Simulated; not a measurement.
input.yaml

```yaml
crystal:
  lattice:
    - [2.45387072, 0.0, 0.0]
    - [-1.22693536, 2.1251143812, 0.0]
    - [0.0, 0.0, 3.9675762851]
  atoms:
    - { symbol: Co, position: [0.3333333333, 0.6666666667, 0.25], spin: 1.634, spin_axis: [0, 0, 1] }
    - { symbol: Co, position: [0.6666666667, 0.3333333333, 0.75], spin: 1.634, spin_axis: [0, 0, 1] }
hamiltonian:
  xc: pbesol
  pseudopotentials:
    kind: paw_fr
    paw:
      Co: "pseudopotentials/Co.paw"
basis:
  ecutwfc: 420
  fft_grid_basis: typed
kpoints:
  mp_grid: { grid: [15, 15, 8], shift: [0, 0, 0] }
magnetization:
  noncollinear: true
  spin_orbit: true
scf:
  occupations: { method: fermi_dirac, width: 0.05 }
```

and its output:

```
Warning: the record states the generating functional pbe (its physics header spells it `PBE`), which answers neither for hamiltonian.xc's functional nor for the pbesol family's — results may be inconsistent (PPs are generated against a specific XC)
Engine: dft, x86_64-unknown-linux-gnu
Pseudopotentials: kind: paw_fr
Pseudopotential: Co, paw_fr, valence charge 17, recommended cutoff 420 eV (normal) 
Functional definition: PBEsol
  exchange = pbesol_x
  correlation = pbesol_c
Crystal: 2 atoms, lattice volume = 20.690 Å³
Basis set: ecut = 420 eV, 391 PW (Γ)
Bands: 42, of which v1, the nominal top of the filled ones, is band 34 counted from 1 (33 counted from 0)
Symmetry: 12 space group operations + 12 with time reversal
Magnetic group: BNS 194.270 (UNI 1500), of the structure as read, at distance tolerance 2.7e-5 Å
k-points: 135 of 1800 (time reversal used)
Projection manifold: j_resolved (fully-relativistic pseudo-atomic orbitals)
Non-local potential: Co, projectors of the file, l = 0: 3, l = 1: 4, l = 2: 6, l = 3: 2
PAW form: soft (Blöchl's): semilocal exchange-correlation on the pseudo side does not see the compensation charge
PAW frozen core: Co, regenerated for the run's functional, and the local potential with it (the file was generated under x = pbe(κ = 0.804, μ = 0.2195149727645171), c = pbe(β = 0.06672455060314922))
PAW one-centre angular grid: Co, 590 points (default); XC on 64 Gauss nodes
Initial density: superposition of atomic densities (chi_scale 0.1, normalization cell)
Starting moments: Σ|m| = 3.268 μB on 2 of 2 sites
Initial wavefunctions: pseudopotential atomic-orbital guess
Functional: x = pbesol(κ = 0.804, μ = 0.12345679012345678), c = pbesol(β = 0.046)
iter 1 solved again at ethr=1.90e-3 eV; its pass at ethr=3.10e-3 eV (dr2=6.44e-1 eV) is discarded
SCF iter   1: F=—  HF=-10186.474537 eV  |F-HF|=—  |Δ(HF+E_count)|=         —  Δρ=7.84e-2  dr2=6.71e-1  dr2_m=2.04e-1  ethr=1.90e-3  |M|=3.04e0 ∫|m|=3.10e0 μB  |m|>n=0.0e0 m-floor=0.0e0 τ_xc=3.2e-15 mc-row=0.0e0  β_m=1.00  ⟨swp⟩=1.1  Hψ=35126  notcnv=0
SCF iter   2: F=—  HF=-10186.386501 eV  |F-HF|=—  |Δ(HF+E_count)|=   8.80e-2  Δρ=2.53e-2  dr2=8.20e-2  dr2_m=2.42e-2  ethr=1.90e-3  |M|=3.05e0 ∫|m|=3.23e0 μB  |m|>n=0.0e0 m-floor=0.0e0 τ_xc=3.3e-5 mc-row=0.0e0  β_m=1.00  ⟨swp⟩=2.0  Hψ=9300  notcnv=0  defer=5
SCF iter   3: F=—  HF=-10186.385823 eV  |F-HF|=—  |Δ(HF+E_count)|=   6.78e-4  Δρ=9.28e-3  dr2=6.26e-3  dr2_m=4.09e-3  ethr=2.41e-4  |M|=3.07e0 ∫|m|=3.29e0 μB  |m|>n=0.0e0 m-floor=0.0e0 τ_xc=5.1e-5 mc-row=0.0e0  β_m=1.00  ⟨swp⟩=2.1  Hψ=9079  notcnv=0  defer=90
SCF iter   4: F=—  HF=-10186.418823 eV  |F-HF|=—  |Δ(HF+E_count)|=   3.30e-2  Δρ=4.72e-3  dr2=2.07e-3  dr2_m=9.95e-4  ethr=1.84e-5  |M|=3.09e0 ∫|m|=3.32e0 μB  |m|>n=0.0e0 m-floor=0.0e0 τ_xc=6.3e-5 mc-row=0.0e0  β_m=1.00  ⟨swp⟩=2.0  Hψ=11134  notcnv=0  defer=92
SCF iter   5: F=—  HF=-10186.445173 eV  |F-HF|=—  |Δ(HF+E_count)|=   2.64e-2  Δρ=4.00e-3  dr2=1.16e-3  dr2_m=7.57e-4  ethr=6.07e-6  |M|=3.11e0 ∫|m|=3.35e0 μB  |m|>n=0.0e0 m-floor=0.0e0 τ_xc=7.1e-5 mc-row=0.0e0  β_m=1.00  ⟨swp⟩=2.1  Hψ=7440  notcnv=0  defer=92
SCF iter   6: F=—  HF=-10186.459917 eV  |F-HF|=—  |Δ(HF+E_count)|=   1.47e-2  Δρ=3.12e-3  dr2=4.04e-4  dr2_m=4.62e-4  ethr=3.40e-6  |M|=3.12e0 ∫|m|=3.37e0 μB  |m|>n=0.0e0 m-floor=0.0e0 τ_xc=7.7e-5 mc-row=0.0e0  β_m=1.00  ⟨swp⟩=2.1  Hψ=9460  notcnv=0  defer=92
SCF iter   7: F=—  HF=-10186.468383 eV  |F-HF|=—  |Δ(HF+E_count)|=   8.47e-3  Δρ=2.44e-3  dr2=1.49e-4  dr2_m=2.82e-4  ethr=1.19e-6  |M|=3.13e0 ∫|m|=3.38e0 μB  |m|>n=0.0e0 m-floor=0.0e0 τ_xc=8.0e-5 mc-row=0.0e0  β_m=0.30  ⟨swp⟩=2.0  Hψ=9966  notcnv=0  defer=92
Mixer restart at iter 7: flushing history
spin-set hold released at iteration 7 (site moments contracting): the magnetisation degrees of freedom join the quasi-Newton model from the next iteration; the mixer history was flushed
SCF iter   8: F=—  HF=-10186.474070 eV  |F-HF|=—  |Δ(HF+E_count)|=   5.69e-3  Δρ=3.37e-3  dr2=2.25e-5  dr2_m=5.38e-4  ethr=4.40e-7  |M|=3.14e0 ∫|m|=3.39e0 μB  |m|>n=0.0e0 m-floor=0.0e0 τ_xc=8.3e-5 mc-row=0.0e0  β_m=0.64  ⟨swp⟩=2.0  Hψ=10077  notcnv=0  defer=92
SCF iter   9: F=—  HF=-10186.480525 eV  |F-HF|=—  |Δ(HF+E_count)|=   6.46e-3  Δρ=3.18e-3  dr2=8.15e-4  dr2_m=4.80e-4  ethr=6.61e-8  |M|=3.17e0 ∫|m|=3.43e0 μB  |m|>n=0.0e0 m-floor=0.0e0 τ_xc=9.0e-5 mc-row=0.0e0  β_m=0.72  ⟨swp⟩=3.0  Hψ=14836  notcnv=0  defer=92
SCF iter  10: F=—  HF=-10186.480872 eV  |F-HF|=—  |Δ(HF+E_count)|=   3.47e-4  Δρ=4.49e-3  dr2=2.19e-3  dr2_m=1.05e-4  ethr=6.61e-8  |M|=3.17e0 ∫|m|=3.44e0 μB  |m|>n=0.0e0 m-floor=0.0e0 τ_xc=9.2e-5 mc-row=0.0e0  β_m=0.58  ⟨swp⟩=3.0  Hψ=13634  notcnv=0  defer=92
SCF iter  11: F=—  HF=-10186.480421 eV  |F-HF|=—  |Δ(HF+E_count)|=   4.51e-4  Δρ=1.48e-4  dr2=2.62e-8  dr2_m=1.04e-6  ethr=6.61e-8  |M|=3.17e0 ∫|m|=3.44e0 μB  |m|>n=0.0e0 m-floor=0.0e0 τ_xc=9.4e-5 mc-row=0.0e0  β_m=0.79  ⟨swp⟩=3.0  Hψ=13119  notcnv=0  defer=95
SCF iter  12: F=—  HF=-10186.480422 eV  |F-HF|=—  |Δ(HF+E_count)|=   5.67e-7  Δρ=3.10e-5  dr2=5.54e-8  dr2_m=4.57e-8  ethr=7.69e-11  |M|=3.17e0 ∫|m|=3.44e0 μB  |m|>n=0.0e0 m-floor=0.0e0 τ_xc=9.4e-5 mc-row=0.0e0  β_m=0.89  ⟨swp⟩=3.0  Hψ=15458  notcnv=0
SCF iter  13: F=-10186.480422 eV  HF=-10186.480422 eV  |F-HF|=1.38e-9  |Δ(HF+E_count)|=   2.38e-8  Δρ=5.28e-6  dr2=1.66e-9  dr2_m=3.93e-10  ethr=7.69e-11  |M|=3.17e0 ∫|m|=3.44e0 μB  |m|>n=0.0e0 m-floor=0.0e0 τ_xc=9.4e-5 mc-row=0.0e0  ⟨swp⟩=3.0  Hψ=11862  notcnv=0
SCF 1 converged in 13 iterations: F = -10186.480422 eV  dr2 = 1.66e-9
SCF converged after 13 iterations
Magnetization: |M| = 3.1708 μB,  M = (+0.0000, +0.0000, +3.1708) μB
Absolute magnetization: 3.4421 μB (∫|m|, with the PAW one-centre terms)
  site 0: m = (-0.0000, -0.0000, +1.6482) μB, |m| = 1.6482 μB  (R = 1.01 Å)
  site 1: m = (-0.0000, -0.0000, +1.6482) μB, |m| = 1.6482 μB  (R = 1.01 Å)
Free energy (F): -10186.480422 eV
Harris-Foulkes:  -10186.480422 eV  (|F-HF|=1.38e-9)
Internal energy: -10186.467018 eV  (E = F + TS)
E sigma→0 (E₀):  -10186.473720 eV
Entropy (-TS):   -0.013404 eV (-6.702 meV/atom)
Fermi energy:    19.594306 eV
--- Per-component energies (eV) ---
  E_band       = -456.033173
  E_kinetic    = 910.301781
  E_local      = -5527.227673  (includes V_loc(G=0)·N_el)
  E_nonlocal   = 910.803800
  E_hartree    = 2317.213676
  E_xc         = -316.520216
  E_vxc        = -410.385666  (∫ρ·V_xc dr)
  E_paw        = -2965.457967  (= ΣΔE_a)
  E_vpaw       = -973.954961  (= ΣTr[D̂ρ^β])
  E_aug_tail   = 0.000113  (compensation charges beyond the density's cutoff)
  E_ewald      = -5515.959369
  E_core_change = 0.378837  (= ΣΔE_core)
  E_smearing   = -0.013404  (= −TS)
  E_closure    = -0.000000  (closes the sum)
  Σ components = -10186.480422   (vs F -10186.480422, Δ=0.00e0)
```

Timing: the run behind this (2 atoms in its input) took 53 s (wall time) on one thread (processor not recorded). The program was a development build.
